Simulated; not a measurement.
**Fe started on a Ti site in rutile TiO2, 72 atoms, charge −1**

Theory: DFT, PBEsol, PAW, plane waves.

Command:

```sh
dft run in.yaml --threads 8 --pin off --max-ram 118750MiB --runs-dir r --events-out ev --progress --plain --backend cuda --devices 0, --max-vram 170GiB
```

The input less its lattice and atoms (starting moments on atoms near the defect: 1 μB in all):

```yaml
crystal:
  symmetry: { detect: false }
kpoints:
  mp_grid: { grid: [1, 1, 1], shift: [0.25, 0.25, 0.25] }
hamiltonian:
  xc: pbesol
total_charge: -1
magnetization:
  spin_polarized: true
scf:
  occupations: { method: fermi_dirac, width: 0.01 }
relax:
  f_tol: 0.03
  max_steps: 80
  escape_saddle: false
  adjacent_minimum: "off"
output:
  forces: true
  eigenvalues: true
  populations: true
  charged_corrections: { epsilon: 100 }
```

Start:

```
Ti Fe O
1.0
     9.18283    0.00000    0.00000
     0.00000    9.18283    0.00000
     0.00000    0.00000    8.81661
Ti Fe O
23 1 48
Cartesian
  9.1444 9.1612 8.8059
  9.1655 9.1637 2.9555
  0.0117 9.1656 5.8840
  0.0061 4.6213 0.0178
  9.1801 4.5916 2.9407
  0.0168 4.5991 5.8754
  4.5735 0.0104 8.7794
  4.5767 9.1664 2.9630
  4.6211 0.0094 5.8818
  4.6057 4.6037 0.0153
  4.6147 4.6045 5.8642
  2.3027 2.3386 1.4670
  2.2639 2.2840 4.3972
  2.2827 2.3088 7.3294
  2.3153 6.9015 1.4315
  2.3237 6.9148 4.4008
  2.2904 6.8571 7.3254
  6.8748 2.3107 1.4401
  6.8875 2.2474 4.3953
  6.8897 2.3331 7.3728
  6.8843 6.8640 1.4975
  6.8818 6.8667 4.4321
  6.8770 6.8977 7.3863
  4.5952 4.6029 2.9331
  1.4147 1.4191 0.0147
  1.4047 1.4044 2.9374
  1.4049 1.3717 5.8731
  1.4091 6.0084 8.7635
  1.3885 5.9984 2.9140
  1.3702 5.9801 5.8661
  5.9920 1.4049 0.0007
  5.9785 1.4455 2.9281
  5.9811 1.3925 5.8918
  6.0034 5.9764 0.0201
  6.0207 6.0046 2.9033
  5.9869 5.9703 5.8494
  3.1904 3.1873 0.0192
  3.2113 3.1867 2.9487
  3.2172 3.1725 5.8881
  3.1882 7.7971 0.0040
  3.2074 7.7930 2.9514
  3.2162 7.7488 5.8448
  7.7371 3.1906 8.8047
  7.8006 3.2107 2.9356
  7.7985 3.1811 5.8778
  7.7522 7.7989 0.0211
  7.7675 7.8150 2.9306
  7.7586 7.8142 5.8688
  0.8966 3.6757 1.4593
  0.8990 3.6943 4.4026
  0.8894 3.6863 7.3571
  0.8849 8.2979 1.4643
  0.9164 8.2809 4.4364
  0.9048 8.2853 7.3557
  5.4607 3.6469 1.4887
  5.4727 3.7299 4.3952
  5.4795 3.7227 7.3401
  5.4930 8.2884 1.4761
  5.4884 8.2933 4.4057
  5.5116 8.2722 7.3522
  3.7287 0.9165 1.4527
  3.6855 0.8581 4.3972
  3.6727 0.9393 7.3638
  3.6873 5.4570 1.4980
  3.6852 5.4859 4.3761
  3.7140 5.4973 7.3506
  8.3205 0.9064 1.4889
  8.2933 0.9396 4.3878
  8.2631 0.9009 7.3257
  8.2707 5.4623 1.4396
  8.3092 5.4700 4.4102
  8.2899 5.4968 7.3368
```

Steps:

| step | energy less the first (eV) | largest force component (eV/Å) |
| --- | --- | --- |
| start | 0.000 | 1.507 |
| 1 | -0.511 | 0.767 |
| 2 | -0.682 | 0.299 |
| 3 | -0.723 | 0.173 |
| 4 | -0.738 | 0.074 |
| 5 | -0.741 | 0.031 |
| 6 | -0.742 | 0.023 |

End:

```xyz
72
Lattice="9.1828 0.0000 0.0000 0.0000 9.1828 0.0000 0.0000 0.0000 8.8166" Properties=species:S:1:pos:R:3 pbc="T T T"
Ti    9.1788    0.0105    0.0080
Ti    9.1721    9.1730    2.9310
Ti    0.0190    9.1682    5.8734
Ti    9.1801    4.6149    0.0092
Ti    9.1795    4.5971    2.9471
Ti    0.0043    4.5943    5.8876
Ti    4.5819    0.0117    8.8142
Ti    4.5840    0.0011    2.9364
Ti    4.6062    0.0156    5.8731
Ti    4.5853    4.6018    0.0362
Ti    4.6081    4.5648    5.8001
Ti    2.3128    2.3344    1.4640
Ti    2.3157    2.3222    4.3802
Ti    2.2778    2.2904    7.3324
Ti    2.3240    6.8537    1.4705
Ti    2.3340    6.8542    4.3983
Ti    2.3397    6.8654    7.3355
Ti    6.8374    2.3384    1.4709
Ti    6.8832    2.3068    4.3927
Ti    6.8815    2.3236    7.3481
Ti    6.8399    6.8620    1.5100
Ti    6.8554    6.8578    4.4346
Ti    6.8999    6.9178    7.3784
Fe    4.5874    4.5900    2.9381
O     1.4080    1.4108    8.8165
O     1.4224    1.4241    2.9361
O     1.4089    1.4079    5.8703
O     1.3939    5.9893    8.8139
O     1.3878    5.9939    2.9351
O     1.3999    5.9881    5.8748
O     5.9842    1.4000    8.8126
O     5.9929    1.3885    2.9357
O     5.9880    1.3973    5.8748
O     5.9860    5.9843    8.8125
O     5.9454    5.9471    2.9330
O     5.9819    5.9830    5.8752
O     3.2012    3.2001    8.8130
O     3.2351    3.2369    2.9384
O     3.1995    3.2015    5.8767
O     3.1963    7.7896    8.8152
O     3.1909    7.7966    2.9356
O     3.1995    7.7866    5.8746
O     7.7818    3.2015    8.8137
O     7.7961    3.1907    2.9363
O     7.7891    3.1992    5.8735
O     7.7762    7.7775    0.0027
O     7.7602    7.7625    2.9358
O     7.7759    7.7760    5.8720
O     0.9018    3.7019    1.4652
O     0.9033    3.7021    4.4052
O     0.9004    3.6977    7.3450
O     0.8955    8.2902    1.4696
O     0.8959    8.2879    4.4026
O     0.8985    8.2881    7.3447
O     5.4913    3.6931    1.4997
O     5.4985    3.6823    4.3735
O     5.4888    3.6956    7.3412
O     5.4826    8.2822    1.4648
O     5.4837    8.2803    4.4040
O     5.4877    8.2842    7.3449
O     3.6994    0.9047    1.4675
O     3.7007    0.9033    4.4059
O     3.6958    0.9017    7.3426
O     3.6893    5.4958    1.4971
O     3.6872    5.4933    4.3736
O     3.6931    5.4920    7.3514
O     8.2878    0.8976    1.4691
O     8.2876    0.8969    4.4038
O     8.2839    0.9015    7.3429
O     8.2793    5.4845    1.4676
O     8.2804    5.4853    4.4043
O     8.2838    5.4896    7.3414
```

The run converged.

Time: 14 s of wall time on one NVIDIA GB200 with 8 processor threads, on a host shared with other runs; peak host memory 2 GiB.

Problem. How much energy did the relaxation gain, and which atom moved most?

Solution. 0.74 eV in 6 steps, from a start with small random displacements; atom 35 (O) moved 0.10 Å, the median atom 0.03 Å (drift of the whole cell removed).

The moment started at 1 μB and ended at 1.0 μB; no other spin state is shown. The one k point has no symmetry partners, which can distort the end along one axis.
